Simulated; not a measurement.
An input:

```yaml
crystal:
  lattice:
    - [-4.9867784479, 4.9758738583, 2.7011764833]
    - [4.9758738583, -4.9867784479, 2.7011764833]
    - [5.0113585741, 5.0113585741, -2.7211482591]
  atoms:
    - { symbol: Cs, position: [0.9998127105, 0.0001872895, 1.0] }
    - { symbol: Cs, position: [0.7501872895, 0.2498127105, 0.5] }
hamiltonian:
  xc: revpbe
  pseudopotentials:
    kind: paw
    paw:
      Cs: "pseudopotentials/Cs.paw"
basis:
  ecutwfc: 420
  fft_grid_basis: typed
kpoints:
  mp_grid: { grid: [11, 11, 8], shift: [0, 0, 0] }
magnetization:
  spin_polarized: false
scf:
  occupations: { method: fermi_dirac, width: 0.1 }
output:
  write_density: true
  write_potential: true
  elf: true
  volumetric_format: npy
```

Terminal output

```
Engine: dft, x86_64-unknown-linux-gnu
Pseudopotentials: kind: paw
Pseudopotential: Cs, paw, valence charge 9, recommended cutoff 420 eV (normal) 
Functional definition: revPBE
  parameter kappa = 1.245
  parameter beta = 0.06672455060314922
  exchange = pbe_x(kappa = kappa, mu = beta*pi^2/3)
  correlation = pbe_c(beta = beta)
Crystal: 2 atoms, lattice volume = 269.425 Å³
Basis set: ecut = 420 eV, 5261 PW (Γ)
Bands: 13, of which v1, the nominal top of the filled ones, is band 9 counted from 1 (8 counted from 0)
Symmetry: 4 space group operations
Space group: C2/c (ITA 15), of the structure as read, at distance tolerance 6.5e-5 Å
k-points: 270 of 968
Non-local potential: Cs, projectors of the file, l = 0: 3, l = 1: 2, l = 2: 2, l = 3: 2
PAW form: soft (Blöchl's): semilocal exchange-correlation on the pseudo side does not see the compensation charge
PAW frozen core: Cs, regenerated for the run's functional, and the local potential with it (the file was generated under x = pbe(κ = 0.804, μ = 0.2195149727645171), c = pbe(β = 0.06672455060314922))
PAW one-centre angular grid: Cs, 194 points (default); XC on 64 Gauss nodes
Initial density: superposition of atomic densities (neutral atoms: chi_scale 0, normalization atom), corrected by the library's trained network
Initial wavefunctions: pseudopotential atomic-orbital guess
Functional: x = revpbe(κ = 1.245, μ = 0.2195149727645171), c = pbe(β = 0.06672455060314922)
SCF iter   1: F=—  HF=-11355.228938 eV  |F-HF|=—  |Δ(HF+E_count)|=         —  Δρ=8.23e-4  dr2=2.14e-3  ethr=1.77e-3  ⟨swp⟩=6.4  Hψ=23410  notcnv=0
SCF iter   2: F=—  HF=-11355.231273 eV  |F-HF|=—  |Δ(HF+E_count)|=   2.34e-3  Δρ=5.04e-4  dr2=1.07e-3  ethr=1.19e-5  ⟨swp⟩=2.5  Hψ=8130  notcnv=0
SCF iter   3: F=—  HF=-11355.232768 eV  |F-HF|=—  |Δ(HF+E_count)|=   1.49e-3  Δρ=1.24e-4  dr2=1.76e-4  ethr=5.95e-6  ⟨swp⟩=2.9  Hψ=6422  notcnv=0
SCF iter   4: F=—  HF=-11355.232873 eV  |F-HF|=—  |Δ(HF+E_count)|=   1.05e-4  Δρ=6.51e-5  dr2=3.16e-5  ethr=9.77e-7  ⟨swp⟩=2.0  Hψ=3966  notcnv=0
SCF iter   5: F=—  HF=-11355.232937 eV  |F-HF|=—  |Δ(HF+E_count)|=   6.36e-5  Δρ=1.40e-5  dr2=1.79e-6  ethr=1.76e-7  ⟨swp⟩=2.9  Hψ=6176  notcnv=0
SCF iter   6: F=—  HF=-11355.232937 eV  |F-HF|=—  |Δ(HF+E_count)|=   5.01e-7  Δρ=4.76e-6  dr2=1.11e-7  ethr=9.95e-9  ⟨swp⟩=2.4  Hψ=6176  notcnv=0
SCF iter   7: F=-11355.232937 eV  HF=-11355.232937 eV  |F-HF|=1.62e-8  |Δ(HF+E_count)|=   2.51e-7  Δρ=1.46e-6  dr2=1.91e-8  ethr=5.56e-10  ⟨swp⟩=4.5  Hψ=15105  notcnv=0
SCF 1 converged in 7 iterations: F = -11355.232937 eV  dr2 = 1.91e-8
SCF converged after 7 iterations
Free energy (F): -11355.232937 eV
Harris-Foulkes:  -11355.232937 eV  (|F-HF|=1.62e-8)
Internal energy: -11355.152578 eV  (E = F + TS)
E sigma→0 (E₀):  -11355.192758 eV
Entropy (-TS):   -0.080359 eV (-40.180 meV/atom)
Fermi energy:    1.725711 eV
--- Per-component energies (eV) ---
  E_band       = -197.002779
  E_kinetic    = 281.395338
  E_local      = -857.731134  (includes V_loc(G=0)·N_el)
  E_nonlocal   = 59.586048
  E_hartree    = 304.621319
  E_xc         = -346.412654
  E_vxc        = -248.779555  (∫ρ·V_xc dr)
  E_paw        = -10146.209761  (= ΣΔE_a)
  E_vpaw       = -40.714734  (= ΣTr[D̂ρ^β])
  E_aug_tail   = -0.000003  (compensation charges beyond the density's cutoff)
  E_ewald      = -650.328017
  E_core_change = -0.073714  (= ΣΔE_core)
  E_smearing   = -0.080359  (= −TS)
  E_closure    = 0.000000  (closes the sum)
  Σ components = -11355.232937   (vs F -11355.232937, Δ=0.00e0)
--- Band table (eV; the first three rows and the last of 270) ---
  k-point 0: bands = ["-22.3577", "-22.3492", "-9.2205", "-9.2195", "-9.1257", "-9.1242", "-9.1233", "-9.1232", "0.2163", "2.2282", "2.8718", "3.3456", "3.6882"]
  k-point 1: bands = ["-22.3574", "-22.3496", "-9.2173", "-9.2163", "-9.1333", "-9.1273", "-9.1238", "-9.1194", "0.2778", "2.1986", "2.7610", "3.3484", "3.6294"]
  k-point 2: bands = ["-22.3565", "-22.3505", "-9.2078", "-9.2074", "-9.1456", "-9.1390", "-9.1226", "-9.1175", "0.4584", "1.9645", "2.7482", "3.3630", "3.5031"]
  k-point 269: bands = ["-22.3535", "-22.3535", "-9.2343", "-9.2343", "-9.1256", "-9.1256", "-9.1131", "-9.1131", "1.6030", "1.6030", "2.1724", "2.1724", "3.6603"]
```

Launched by

```sh
dft run input.yaml --threads 2 --pin off --max-ram 5120MiB --backend cpu --events-out ev --progress --plain --runs-dir out
```

On 2 threads of Intel(R) Xeon(R) Platinum 8488C (Sapphire Rapids) (shared host) this took about 28 s of wall time and 54 s of CPU time.
